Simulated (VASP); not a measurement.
**VASP 6.6.1 run: BaO**

INCAR

```
LREAL = .FALSE.
ISIF = 2
NSW = 0
LASPH = .TRUE.
SIGMA = 0.01
NBANDS = 15
LWAVE = .FALSE.
ISMEAR = 0
EDIFF = 1E-7
IBRION = -1
PREC = Accurate
LCHARG = .FALSE.
METAGGA = R2SCAN
ALGO = Normal
ENCUT = 520
NELM = 81
NELMIN = 8
```

KPOINTS

```
KPOINTS created by Atomic Simulation Environment
0
Gamma
8 8 8
0 0 0
```

POSCAR

```
Ba O
 1.0000000000000000
    -0.0000000000000000    2.7719426815501929    2.7719426815501929
     2.7719426815501929    0.0000000000000000    2.7719426815501929
     2.7719426815501929    2.7719426815501929    0.0000000000000000
 Ba  O
   1   1
Cartesian
 -0.0000000000000000  0.0000000000000000  0.0000000000000000
  2.7719426815501929  2.7719426815501929  2.7719426815501929
```

The recommended PBE PAW datasets give the neutral cell 16 valence electrons.

Command

```
mpirun -np 1 vasp_std
```

OSZICAR

```
N       E                     dE             d eps       ncg     rms          rms(c)
DAV:   1     0.476463379422E+02    0.47646E+02   -0.79654E+03   870   0.101E+03
DAV:   2    -0.414886487559E+02   -0.89135E+02   -0.78995E+02  1166   0.204E+02
DAV:   3    -0.452791719933E+02   -0.37905E+01   -0.37661E+01  1105   0.426E+01
DAV:   4    -0.453215660580E+02   -0.42394E-01   -0.42387E-01   975   0.476E+00
DAV:   5    -0.453223218037E+02   -0.75575E-03   -0.75573E-03  1109   0.534E-01    0.894E+00
DAV:   6    -0.376838799260E+02    0.76384E+01   -0.54342E+00   996   0.193E+01    0.411E+00
DAV:   7    -0.378227979046E+02   -0.13892E+00   -0.20727E-01   968   0.395E+00    0.228E+00
DAV:   8    -0.378238808616E+02   -0.10830E-02   -0.12389E-01   884   0.347E+00    0.454E-01
DAV:   9    -0.378228167902E+02    0.10641E-02   -0.16394E-02  1143   0.948E-01    0.212E-01
DAV:  10    -0.378242538142E+02   -0.14370E-02   -0.71683E-03   919   0.765E-01    0.263E-01
DAV:  11    -0.378227244810E+02    0.15293E-02   -0.33697E-03   954   0.440E-01    0.133E-02
DAV:  12    -0.378227254468E+02   -0.96584E-06   -0.15659E-04   934   0.111E-01    0.353E-02
DAV:  13    -0.378227047305E+02    0.20716E-04   -0.26043E-05  1073   0.442E-02    0.459E-03
DAV:  14    -0.378227055904E+02   -0.85996E-06   -0.42097E-06   941   0.162E-02    0.655E-03
DAV:  15    -0.378227057594E+02   -0.16893E-06   -0.20352E-07   940   0.373E-03    0.518E-03
DAV:  16    -0.378227057471E+02    0.12241E-07   -0.38845E-08   477   0.159E-03
   1 F= -.37822706E+02 E0= -.37822706E+02  d E =-.260713E-16
```

Standard output (part)

```
POSCAR found type information on POSCAR BaO
 POSCAR found :  2 types and       2 ions
 LDA part: xc-table for (None), standard interpolation
 POSCAR, INCAR and KPOINTS ok, starting setup
 WAVECAR not read
 entering main loop
```

From OUTCAR

```
k-points           NKPTS =     29   k-points in BZ     NKDIM =     29   number of bands    NBANDS=     15

   NELECT =      16.0000    total number of electrons

   dimension x,y,z NGX =    30 NGY =   30 NGZ =   30
   dimension x,y,z NGXF=    60 NGYF=   60 NGZF=   60

  energy-cutoff  :      520.00
  volume of cell :       42.60
      direct lattice vectors                 reciprocal lattice vectors
     0.000000000  2.771942682  2.771942682    -0.180378910  0.180378910  0.180378910
     2.771942682  0.000000000  2.771942682     0.180378910 -0.180378910  0.180378910
     2.771942682  2.771942682  0.000000000     0.180378910  0.180378910 -0.180378910

 k-points in reciprocal lattice and weights: KPOINTS created by Atomic Simulation Env
   0.00000000  0.00000000  0.00000000       0.002
   0.12500000  0.00000000  0.00000000       0.016
   0.25000000  0.00000000  0.00000000       0.016
   0.37500000  0.00000000  0.00000000       0.016
   0.50000000  0.00000000  0.00000000       0.008
   0.12500000  0.12500000  0.00000000       0.012
   0.25000000  0.12500000  0.00000000       0.047
   0.37500000  0.12500000  0.00000000       0.047
   ...

 E-fermi :   1.6863

 k-point     1 :       0.0000    0.0000    0.0000
  band No.  band energies     occupation
      1     -25.0436      2.00000
      2     -14.3424      2.00000
      3      -9.1292      2.00000
      4      -9.1292      2.00000
      5      -9.1292      2.00000
      6       1.2681      2.00000
      7       1.2681      2.00000
      8       1.2681      2.00000
      9       5.7479      0.00000
     10       6.7568      0.00000
     11       6.7568      0.00000
     12       6.7568      0.00000
     13       9.1919      0.00000
     14       9.1919      0.00000
     15      12.0081      0.00000

 k-point     2 :       0.1250    0.0000    0.0000
  band No.  band energies     occupation
      1     -25.0060      2.00000
      2     -14.4419      2.00000
      3      -9.1728      2.00000
      4      -9.1467      2.00000
      5      -9.1467      2.00000
      6       0.9548      2.00000
      7       1.0726      2.00000
      8       1.0726      2.00000
      9       6.3517      0.00000
     10       6.6418      0.00000
     11       7.0519      0.00000
     12       7.0519      0.00000
     13       9.5950      0.00000
     14       9.5950      0.00000
     15      12.9978      0.00000

 k-point     3 :       0.2500    0.0000    0.0000
  band No.  band energies     occupation
      1     -24.9132      2.00000
      2     -14.6834      2.00000
      3      -9.2713      2.00000
      4      -9.1880      2.00000
      5      -9.1880      2.00000
      6       0.3499      2.00000
      7       0.6520      2.00000
      8       0.6520      2.00000
      9       6.4908      0.00000
     10       7.8503      0.00000
     11       7.8503      0.00000
     12       7.9742      0.00000
     13      10.6012      0.00000
     14      10.6012      0.00000
     15      15.1343      0.00000

 ...

  Total        0.4428126      0.4428126      0.4428126     -0.0000000     -0.0000000      0.0000000
  in kB       16.6551222     16.6551222     16.6551222     -0.0000000     -0.0000000      0.0000000
  external PRESSURE =      16.6551222 kB  Pullay stress =       0.0000000 kB

 POSITION                                       TOTAL-FORCE (eV/Angst)
 -----------------------------------------------------------------------------------
      0.00000      0.00000      0.00000         0.000000      0.000000     -0.000000
      2.77194      2.77194      2.77194         0.000000      0.000000      0.000000
 -----------------------------------------------------------------------------------
    total drift:                                0.000000      0.000000      0.000000

  FREE ENERGIE OF THE ION-ELECTRON SYSTEM (eV)
  ---------------------------------------------------
  free  energy   TOTEN  =       -37.8227057471 eV

  energy  without entropy=      -37.8227057471  energy(sigma->0) =      -37.82270575
```

It converged. Results: gap between bands v and c on the k mesh 2.32 eV; least direct gap on the k mesh 2.32 eV; pressure 1.7 GPa. Band v is the last that the valence electrons fill when counted band by band, and c is the next.

On sound settings r²SCAN gives a gap of 2.32 eV on its mesh and a pressure of 1.7 GPa for the intended cell.

The run took about 67 s on one core of a shared host (Intel Xeon Platinum 8488C) and held 0.18 GiB at most.
